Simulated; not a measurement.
**Structure search for LiB3Pt**

Level of theory: DFT PBE, scalar-relativistic, plane waves, PAW. Settings: cutoff 420 eV, Γ-centred meshes spaced at most about 0.3 Å⁻¹, and about 0.25 Å⁻¹ or finer for metals (2π included), Gaussian smearing. No spin polarisation.

Formation energies are uncorrected and refer to the elements' standard structures at the same level.

Temperature and zero-point effects are left out. The comparison covers the computed candidates alone. Spin–orbit coupling, which can matter for Pt, is left out.

Invented guesses were relaxed alike, and ends that match in structure were merged. ΔE counts from the first row. Coordination counts B atoms around Li and Pt (those within 1.25 times the shortest such distance or 1.15 times the sum of covalent radii; the shortest distance is added where it is long for a bond). The ends were matched against large subsets of the Crystallography Open Database and the Materials Project, so a missing match doesn't prove that a structure is unreported.

| # | reached from | type and space group | atoms | Å³/atom | coordination | ΔE (meV/atom) | gap on mesh (eV) | in databases |
| --- | --- | --- | --- | --- | --- | --- | --- | --- |
| 1 | random cell | P6/mmm (No. 191) | 5 | 10.1 | Li 6, Pt 12 from 2.8 Å | 0 | 0.00 | no match |
| 2 | Gd3TlC type (Pm-3m) | antiperovskite, Pm-3m (No. 221) | 5 | 14.2 | Li 12 from 2.9 Å, Pt 6 | 56 | 0.00 | no match |
| 3 | random cell | antiperovskite, Pm-3m (No. 221) | 5 | 9.9 | Li 6, Pt 12 from 2.6 Å | 886 | 0.00 | no match |

The lowest: Space group P6/mmm (No. 191), hexagonal, a = 3.681 Å, c = 4.307 Å. Around Li lie 6 B at 1.84 Å and 2 Pt at 2.15 Å; around B lie 4 B at 1.84 Å and 2 Li at 1.84 Å; around Pt lie 2 Li at 2.15 Å. Its energy over the elements is +0.97 eV/atom. It can't be a ground state, since the elements alone are lower. An observed structure of this formula, if there is one, may be missing.

```cif
data_structure
_symmetry_space_group_name_H-M 'P 1'
_symmetry_Int_Tables_number 1
_cell_length_a 3.6812
_cell_length_b 3.6812
_cell_length_c 4.3070
_cell_angle_alpha 90.000
_cell_angle_beta 90.000
_cell_angle_gamma 120.000
_cell_volume 50.55
loop_
_atom_site_label
_atom_site_type_symbol
_atom_site_fract_x
_atom_site_fract_y
_atom_site_fract_z
_atom_site_occupancy
Li1 Li 0.00000 0.00000 0.50000 1
B1 B 0.50000 0.00000 0.50000 1
B2 B 0.00000 0.50000 0.50000 1
B3 B 0.50000 0.50000 0.50000 1
Pt1 Pt 0.00000 0.00000 0.00000 1
```

The second: Space group Pm-3m (No. 221), cubic, a = 4.141 Å. Li has 12 B at 2.93 Å; B is surrounded by 2 Pt at 2.07 Å, 4 Li at 2.93 Å and 8 B at 2.93 Å; around Pt lie 6 B at 2.07 Å. Counting B atoms around Li and Pt, the first has Li 6, Pt 12 from 2.8 Å and the second has Li 12 from 2.9 Å, Pt 6. The first holds B–B nets (shortest 1.84 Å); in the second the shortest B–B distance is 2.93 Å. Cells relaxed within their symmetry can be saddle points. Some types were kept out of the candidates beforehand, so the set may lack a known form.
